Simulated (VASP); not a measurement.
# ZnSnP (P1) in VASP: single point with PBEsol

Aim: the single point of ZnSnP with PBEsol.

Program: VASP 6.6.1. These are calculated values, not measurements. Logs are shortened: lines on timing, memory, paths and dates and some standing lists are left out, and cuts for length are marked.

## Step 1: The crystal as given

The typed cell holds 6 atoms: a = 4.168 Å, b = 4.195 Å, c = 8.800 Å, α = 90.27°, β = 91.17°, γ = 61.46°.

The cell was built by a generator and needn't be a form met in nature.

## Step 2: Single point, PBEsol

INCAR reads:

```
PREC = Accurate ; ENCUT = 520
EDIFF = 1E-7 ; ISMEAR = -1
SIGMA = 0.0119 ; LREAL = False
LASPH = True ; NELM = 100
ALGO = Fast ; ISIF = 2
LWAVE = False ; LCHARG = False
GGA = PS ; NBANDS = 40
```

KPOINTS reads:

```
Automatic mesh
0
Gamma
  5 5 2
  0 0.5 0
```

POSCAR reads:

```
ZnSnP
1.0
    2.1230269200      3.5863165800     -0.0424950800
   -2.1500892300      3.6019411700     -0.0103587800
   -0.0673166000     -0.0639209500      8.7993826000
Sn P Zn
2 2 2
Direct
    0.3443790000      0.3413240000      0.2587290000
    0.6217710000      0.7064860000      0.7509480000
    0.0183050000      0.9808300000      0.9993930000
    0.0102070000      0.0083020000      0.4962920000
    0.2965610000      0.3542240000      0.7487300000
    0.6412920000      0.7139820000      0.2555750000
```

Potentials or basis: VASP PAW PBE potentials, release 64 (Sn_d, P, Zn).

Command:

```sh
> cat potpaw_PBE.64/Sn_d/POTCAR potpaw_PBE.64/P/POTCAR potpaw_PBE.64/Zn/POTCAR > POTCAR
> mpirun -np 1 vasp_std > vasp.out
```

OUTCAR:

```text
PREC = Accurate
   ENCUT = 520
   EDIFF = 1E-7
   ISMEAR = -1
   LREAL = False
   LASPH = True
   NELM = 100
   ISIF = 2
   GGA = PS

 ion  position               nearest neighbor table
   1  0.344  0.341  0.259-   6 2.31   6 2.41   6 2.58   4 3.18   4 3.20   4 3.24   3 3.27   3 3.34

   2  0.622  0.706  0.751-   5 2.39   5 2.44   5 2.47   4 3.14   3 3.14   3 3.24
   3  0.018  0.981  0.999-   2 3.14   2 3.24   1 3.27   1 3.34
   4  0.010  0.008  0.496-   2 3.14   1 3.18   1 3.20   1 3.24
   5  0.297  0.354  0.749-   2 2.39   2 2.44   2 2.47
   6  0.641  0.714  0.256-   1 2.31   1 2.41   1 2.58

  LATTYP: Found a triclinic cell.
 ALAT       =    11.0078325477
 B/A-ratio  =     1.2873293814
 C/A-ratio  =     1.0248394349
 COS(alpha) =     0.0000662163
 COS(beta)  =     0.6162362907
 COS(gamma) =     0.7838498726

  Lattice vectors:

 A1 = (   2.1771515400, -10.7901989200,   0.0632126400)
 A2 = (   2.1098349400, -10.8541198700,   8.8625952400)
 A3 = (   0.0943789100,  -7.1243368000,  -8.7465287400)

Analysis of symmetry for initial positions (statically):
=====================================================================
 Subroutine PRICEL returns:
 Original cell was already a primitive cell.

 Routine SETGRP: Setting up the symmetry group for a
 triclinic supercell.

 Subroutine GETGRP returns: Found  1 space group operations
 (whereof  1 operations were pure point group operations)
 out of a pool of  2 trial point group operations.

The static configuration has the point symmetry C_1 .

Analysis of symmetry for dynamics (positions and initial velocities):
=====================================================================
 Subroutine PRICEL returns:
 Original cell was already a primitive cell.

 Routine SETGRP: Setting up the symmetry group for a
 triclinic supercell.

 Subroutine GETGRP returns: Found  1 space group operations
 (whereof  1 operations were pure point group operations)
 out of a pool of  2 trial point group operations.

The dynamic configuration has the point symmetry C_1 .

 Subroutine INISYM returns: Found  1 space group operations
 (whereof  1 operations are pure point group operations),
 and found     1 'primitive' translations

----------------------------------------------------------------------------------------

                                     Primitive cell

  volume of cell :     135.1252

  direct lattice vectors                    reciprocal lattice vectors
     2.123026920  3.586316580 -0.042495080     0.234554378  0.140019490  0.002811513
    -2.150089230  3.601941170 -0.010358780    -0.233521698  0.138230855 -0.000782332
    -0.067316600 -0.063920950  8.799382600     0.000857834  0.000838927  0.113656994

  length of vectors
     4.167819064  4.194874395  8.799872246     0.273183305  0.271368320  0.113663327

  position of ions in fractional coordinates (direct lattice)
     0.344379000  0.341324000  0.258729000
     0.621771000  0.706486000  0.750948000
     0.018305000  0.980830000  0.999393000
     0.010207000  0.008302000  0.496292000
     0.296561000  0.354224000  0.748730000
     0.641292000  0.713982000  0.255575000

  ion indices of the primitive-cell ions
   primitive index   ion index
                 1           1
                 2           2
                 3           3
                 4           4
                 5           5
                 6           6

----------------------------------------------------------------------------------------

 KPOINTS: Automatic mesh

Automatic generation of k-mesh.
 Grid dimensions read from file:
 generate k-points for:    5    5    2

 Generating k-lattice:

  Cartesian coordinates                     Fractional coordinates (reciprocal lattice)
     0.046910876  0.028003898  0.000562303     0.200000000 -0.000000000 -0.000000000
    -0.046704340  0.027646171 -0.000156466     0.000000000  0.200000000 -0.000000000
     0.000428917  0.000419464  0.056828497     0.000000000  0.000000000  0.500000000

  Length of vectors
     0.054636661  0.054273664  0.056831663

  Shift w.r.t. Gamma in fractional coordinates (k-lattice)
     0.000000000  0.500000000  0.000000000

 Subroutine IBZKPT returns following result:
 ===========================================

 Found     26 irreducible k-points:

 Following reciprocal coordinates:
            Coordinates               Weight
 -0.000000  0.100000  0.000000      2.000000
  0.200000  0.100000  0.000000      2.000000
  0.400000  0.100000 -0.000000      2.000000
 -0.400000  0.100000  0.000000      2.000000
 -0.200000  0.100000  0.000000      2.000000
  0.000000  0.300000  0.000000      2.000000
[... 16 lines left out ...]
 -0.200000  0.300000  0.500000      2.000000
 -0.000000  0.500000  0.500000      1.000000
 [... further k-points ...]
   k-points           NKPTS =     26   k-points in BZ     NKDIM =     26   number of bands    NBANDS=     40
   number of dos      NEDOS =    301   number of ions     NIONS =      6
   total plane-waves  NPLWV =  71680
   dimension x,y,z NGX =    32 NGY =   32 NGZ =   70
   dimension x,y,z NGXF=    64 NGYF=   64 NGZF=  140
   ions per type =               2   2   2
   NGX,Y,Z   is equivalent  to a cutoff of  12.76, 12.68, 13.22 a.u.
   NGXF,Y,Z  is equivalent  to a cutoff of  25.53, 25.36, 26.45 a.u.
 SYSTEM =  unknown system
   PREC   = accura    normal or accurate (medium, high low for compatibility)
   ISTART =      0    job   : 0-new  1-cont  2-samecut
   ICHARG =      2    charge: 1-file 2-atom 10-const
   ISPIN  =      1    spin polarized calculation?
   LNONCOLLINEAR =      F non collinear calculations
   LSORBIT =      F    spin-orbit coupling
   LASPH  =      T    aspherical Exc in radial PAW
   ENCUT  =  520.0 eV  38.22 Ry    6.18 a.u.   7.75  7.80 16.36*2*pi/ulx,y,z
   NELM   =    100;   NELMIN=  2; NELMDL= -5     # of ELM steps
   EDIFF  = 0.1E-06   stopping-criterion for ELM
   LREAL  =      F    real-space projection
   EDIFFG = 0.1E-05   stopping-criterion for IOM
   NSW    =      0    number of steps for IOM
   IBRION =     -1    ionic relax: 0-MD 1-quasi-New 2-CG
   NFREE  =      0    steps in history (QN), initial steepest desc. (CG)
   ISIF   =      2    stress and relaxation
   ISYM   =      2    0-nonsym 1-usesym 2-fastsym
   POTIM  = 0.5000    time-step for ionic-motion
   TEBEG  =    0.0;   TEEND  =   0.0 temperature during run
   PSTRESS=    0.0 pullay stress
   NELECT =      62.0000    total number of electrons
   NUPDOWN=      -1.0000    fix difference up-down
   EMIN   =  10.00;   EMAX   =-10.00  energy-range for DOS
   EFERMI =   0.00;   METHOD = LEGACY
   ISMEAR =    -1;   SIGMA  =   0.01  broadening in eV -4-tet -1-fermi 0-gaus
   EFERMI_NEDOS =   21; number of points for ismear=-14 and -15
   IALGO  =     68    algorithm
   IMIX   =      4    mixing-type and parameters
     AMIX     =   0.40;   BMIX     =  1.00
     AMIX_MAG =   1.60;   BMIX_MAG =  1.00
  volume/ion in A,a.u.               =      22.52       151.98
  Fermi-wavevector in a.u.,A,eV,Ry     =   1.262680  2.386119 21.692598  1.594361
  Thomas-Fermi vector in A             =   2.396076
   LORBIT       =      0    0 simple, 1 ext, 2 COOP (PROOUT), +10 PAW based schemes
   GGA     = PS    functional components
   LHFCALC =     F    Hartree Fock is set to
   AEXX    =    0.0000 exact exchange contribution
   IVDW    =     0    specifies the selected vdW correction
   LEPSILON=     F    determine dielectric tensor
   LRPA    =     F    only Hartree local field effects (RPA)
 non-spin polarized calculation
 RMM-DIIS sequential band-by-band and
  energy-cutoff  :      520.00
  volume of cell :      135.13
 maximum number of plane-waves:      3656
   NGX = 15   NGY = 15   NGZ = 33

 number of electron      62.0000002 magnetization

 Free energy of the ion-electron system (eV)
  ---------------------------------------------------
  ext. energy  EPLUGINS =         0.00000000
  ---------------------------------------------------
  free energy    TOTEN  =       -18.60882521 eV

  energy without entropy =      -18.60698025  energy(sigma->0) =      -18.60790273

 E-fermi :   4.7973     XC(G=0): -10.1864

 val. band max:        4.7824506149   @ k =  -0.0000   0.3000   0.5000
 cond. band min:       4.7998512055   @ k =  -0.4000   0.1000   0.5000
 fundamental gap:      0.0174005905
 Fermi energy:         4.7973466707

 k-point     1 :      -0.0000    0.1000    0.0000
  band No.  band energies     occupation
      1     -16.6651      2.00000
      2     -16.6138      2.00000
      3     -16.5862      2.00000
      4     -16.5766      2.00000
      5     -16.5757      2.00000
      6     -16.5548      2.00000
[... 32 lines left out ...]
     39       9.3440      0.00000
     40       9.9369      0.00000

 k-point     2 :       0.2000    0.1000    0.0000
  band No.  band energies     occupation
      1     -16.6643      2.00000
      2     -16.6155      2.00000
      3     -16.5812      2.00000
      4     -16.5758      2.00000
      5     -16.5749      2.00000
      6     -16.5576      2.00000
[... 32 lines left out ...]
     39       9.5793      0.00000
     40       9.8401      0.00000

 k-point     3 :       0.4000    0.1000   -0.0000
  band No.  band energies     occupation
      1     -16.6637      2.00000
      2     -16.6134      2.00000
      3     -16.5797      2.00000
      4     -16.5736      2.00000
      5     -16.5708      2.00000
      6     -16.5579      2.00000
[... 32 lines left out ...]
     39      10.5624      0.00000
     40      10.6328      0.00000

 k-point     4 :      -0.4000    0.1000    0.0000
  band No.  band energies     occupation
      1     -16.6647      2.00000
      2     -16.6094      2.00000
      3     -16.5810      2.00000
      4     -16.5753      2.00000
      5     -16.5719      2.00000
      6     -16.5553      2.00000
[... 32 lines left out ...]
     39      10.7022      0.00000
     40      11.2156      0.00000
[... 772 lines left out ...]
     39      11.5178      0.00000
     40      11.6239      0.00000

 k-point    23 :      -0.2000    0.3000    0.5000
  band No.  band energies     occupation
      1     -16.6597      2.00000
      2     -16.6126      2.00000
      3     -16.5841      2.00000
      4     -16.5798      2.00000
      5     -16.5698      2.00000
      6     -16.5525      2.00000
[... 32 lines left out ...]
     39      10.9578      0.00000
     40      11.0268      0.00000

 k-point    24 :      -0.0000    0.5000    0.5000
  band No.  band energies     occupation
      1     -16.6600      2.00000
      2     -16.6131      2.00000
      3     -16.5859      2.00000
      4     -16.5827      2.00000
      5     -16.5740      2.00000
      6     -16.5508      2.00000
[... 32 lines left out ...]
     39       9.5557      0.00000
     40       9.6935      0.00000

 [... further k-points ...]
[... 5 lines left out ...]
  --------------------------------------------------------------------------------------
  -------------------------------------------------------------------------------------
  Total        7.4116926      6.0230642    -11.4119350     -2.6331521      0.0457093      0.0711284
  in kB       87.8803501     71.4154004   -135.3111765    -31.2212535      0.5419745      0.8433681
  external PRESSURE =       7.9948580 kB  Pullay stress =       0.0000000 kB

 VOLUME and BASIS-vectors are now :
 -----------------------------------------------------------------------------
  energy-cutoff  :      520.00
  volume of cell :      135.13
      direct lattice vectors                 reciprocal lattice vectors
     2.123026920  3.586316580 -0.042495080     0.234554378  0.140019490  0.002811513
    -2.150089230  3.601941170 -0.010358780    -0.233521698  0.138230855 -0.000782332
    -0.067316600 -0.063920950  8.799382600     0.000857834  0.000838927  0.113656994

 POSITION                                       TOTAL-FORCE (eV/Angst)
 -----------------------------------------------------------------------------------
     -0.02017      2.44794      2.25849        -1.874563      0.068990      0.050894
     -0.24952      4.72659      6.57414         0.298480     -0.083953      0.196487
     -2.13729      3.53466      8.78310         0.415204      0.083590     -0.122887
     -0.02959      0.03479      4.36654         0.361812      0.131479     -0.024384
     -0.18241      2.29160      6.57209        -0.732565     -0.093844      0.014743
     -0.19085      4.85526      2.21425         1.531632     -0.106262     -0.114852
 -----------------------------------------------------------------------------------
    total drift:                               -0.000356     -0.000889      0.000707

  FREE ENERGIE OF THE ION-ELECTRON SYSTEM (eV)
  ---------------------------------------------------
  free  energy   TOTEN  =       -18.6088252092 eV

  energy  without entropy=      -18.6069802482  energy(sigma->0) =      -18.60790273
```

It took 2.9 min on 1 thread of Intel Xeon Platinum 8488C (Sapphire Rapids), shared host; peak memory 0.32 GiB.

What came out:

* Free energy: -18.6088 eV
* Pressure: 0.8 GPa
* Largest force: 1.877 eV/Å
* Band gap on the k mesh: none (metal or under the smearing width)

Forces in eV/Å, atoms in the order of the input:
```
Sn  -1.875  0.069  0.051
Sn   0.298 -0.084  0.196
P    0.415  0.084 -0.123
P    0.362  0.131 -0.024
Zn  -0.733 -0.094  0.015
Zn   1.532 -0.106 -0.115
```

Levels at points of the mesh, in eV from the Fermi level:
```csv
k point,band 28,band 29,band 30,band 31,band 32,band 33,band 34,band 35
"(0.00, 0.50, 0.00)",-2.34,-1.02,-0.77,-0.35,-0.08,0.57,0.90,2.39
"(0.00, 0.50, 0.50)",-2.16,-1.95,-1.79,-0.49,-0.37,1.33,1.38,2.89
```

Caveat: the PAW data sets were made with another functional, which shifts forces and pressure a little.
